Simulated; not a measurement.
CuO:

```
Cu O
1.0
     3.28802    0.00000    0.00000
    -1.64401    2.84751    0.00000
     0.00000    0.00000    5.38502
Cu O
2 2
Direct
  0.66667 0.33333 0.00000
  0.33333 0.66667 0.50000
  0.66667 0.33333 0.62520
  0.33333 0.66667 0.12520
```

Measurements of this composition are mostly on another form, of space group No. 15.

Base run:

| Item | Value |
| --- | --- |
| Program | unnamed code |
| Functional | r2SCAN |
| Potentials or basis | built-in PAW |
| Cutoff | 500 eV (not typed: the program's choice for these potentials) |
| k mesh | 9 × 9 × 5 |
| Occupations | fermi-dirac, width 0.05 eV |
| Spin | no spin polarisation |
| Hubbard terms | Cu d U = 5.3 eV |

Its results: band gap on the k mesh none (metal or under the smearing width); pressure -11.6 GPa; largest force 0.054 eV/Å.

Task: The run is repeated on the same cell with these changes: functional from r2SCAN to PBEsol; cutoff from 500 eV (not typed: the program's choice for these potentials) to 420 eV (not typed: the program's choice for these potentials). What comes out?

Result: Band gap on the k mesh none (metal or under the smearing width); pressure -12.2 GPa; largest force 0.065 eV/Å.

Caveats: the run has no spin polarisation; U without spin polarisation on a metal has little footing; the PAW data sets come from PBE, with cores solved anew for the run's functional, which leaves a small shift of forces and pressure.

Wall-clock times with 4 atoms in the input: PBEsol+U band structure, 10 s on 2 threads of Arm Neoverse V1; r2SCAN+U band structure, 16 s on 2 threads of Arm Neoverse V2. Launch command: `dft run input.yaml --threads 2 --pin off --max-ram 5632MiB --backend cpu --events-out ev --progress --plain --runs-dir out`. This isn't a like-for-like benchmark. The hosts were shared, so the times are rough. The program was a development build.
